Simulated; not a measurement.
## BiBr3 (ReO3-type structure)

Level of theory: DFT, PBE, scalar-relativistic, no spin polarisation; plane waves to 420 eV with PAW datasets, Γ-centred 6×6×6 mesh, 0.05 eV Gaussian smearing. The datasets are the program's generated set soft_2.

```
CELL_PARAMETERS angstrom
5.73541 0.00000 0.00000
0.00000 5.73541 0.00000
0.00000 0.00000 5.73541
ATOMIC_POSITIONS crystal
Bi 0.00000 0.00000 0.00000
Br 0.50000 0.00000 0.00000
Br 0.00000 0.00000 0.50000
Br 0.00000 0.50000 0.00000
```

This is a trial structure; measured cells of the compound in the Crystallography Open Database are in space groups C2/m, P21/c. The ideal cubic cell shuts out tilts of the octahedra, which such structures often take.

The run above is the reference. The same cell was run again with other input settings; several of them aren't fit for production, so the rows show the settings' effect and aren't properties of the material.

| keys changed | outcome | ΔE (meV/atom) | P (GPa) | gap on the mesh (eV) | cell moment (μB) | largest force component (eV/Å) | SCF iterations | rough core-seconds | new warnings |
| --- | --- | --- | --- | --- | --- | --- | --- | --- | --- |
| none (reference) | converged | 0.0 | 0.0 | 0.80 | – | 0.000 | – | – | – |
| basis.ecutwfc: 420 → "40.4 Ry"; scf.convergence.dr2_threshold: 0.0001 | converged | -0.9 | 0.0 | 0.80 | – | 0.000 | 6 | 9 | force scf threshold loose; stress scf threshold loose |
| scf.n_extra_bands: 4; kpoints.mp_grid.grid: [6, 6, 6] → [4, 4, 4] | converged | 15.7 | 0.2 | 0.78 | – | 0.000 | 6 | 2.4 | – |
| hamiltonian.dispersion: "d4" | converged | – | -0.7 | 0.80 | – | 0.000 | 6 | 4 | – |
| scf.mixing.algorithm: "msr1"; scf.mixing.beta: 0.5; scf.mixing.ndim: 8; scf.convergence.dr2_threshold: 1e-05; basis.ecutwfc: 420 → "600 eV" | converged | -0.9 | 0.0 | 0.80 | – | 0.000 | 6 | 10 | force scf threshold loose; stress scf threshold loose |
| kpoints.mp_grid.grid: [6, 6, 6] → [2, 2, 2] | converged | 260.9 | 1.6 | 0.65 | – | 0.000 | 6 | 1.2 | – |
| scf.mixing.preconditioner: "none" | converged | 0.0 | 0.0 | 0.80 | – | 0.000 | 6 | 4 | – |
| scf.occupations.width: 0.05 → 0.3; scf.n_extra_bands: 4 | converged | 0.0 | 0.0 | 0.80 | – | 0.000 | 6 | 6 | – |

ΔE is the energy with the smearing extrapolated to zero. It is left out where the change alters the Hamiltonian or the spin treatment. The varied runs start from atomic densities (corrected by the program's trained start where that serves), with the default search for lower states unless a row changes it.

What happens with these changes: scf.occupations.width: 0.05 → 0.005; kpoints.mp_grid.grid: [6, 6, 6] → [8, 8, 8]; scf.algorithm: "density_mixing"?

outcome converged, ΔE (meV/atom) -2.1, P (GPa) 0.0, gap on the mesh (eV) 0.80, largest force component (eV/Å) 0.000, SCF iterations 6, rough core-seconds 8.

What happens with these changes: scf.eigensolver.kind: "davidson"; basis.precision: "f64"; kpoints.mp_grid.grid: [6, 6, 6] → [3, 3, 3]?

outcome converged, ΔE (meV/atom) -53.0, P (GPa) -0.4, gap on the mesh (eV) 2.87, largest force component (eV/Å) 0.000, SCF iterations 6, rough core-seconds 1.5.

Changing scf.mixing.preconditioner only steers the path to self-consistency, so the energy stays within 0.5 meV/atom.

The pair part of a dispersion correction pulls inward (a three-body part mostly pushes out), and in metals and ionic crystals with large ions it often overbinds.

Of the reference: Kohn–Sham gaps of semilocal functionals lie under measured ones, often by a third or more. Spin–orbit coupling, which matters for such heavy elements, is left out. The program warned that the potential is rough where the density is thin (voids or gaps), so long spacings are poorly fixed.

Hardware for the timed runs behind this: 2 threads of Arm Neoverse V2. The hosts were shared with other jobs. The program was a development build.
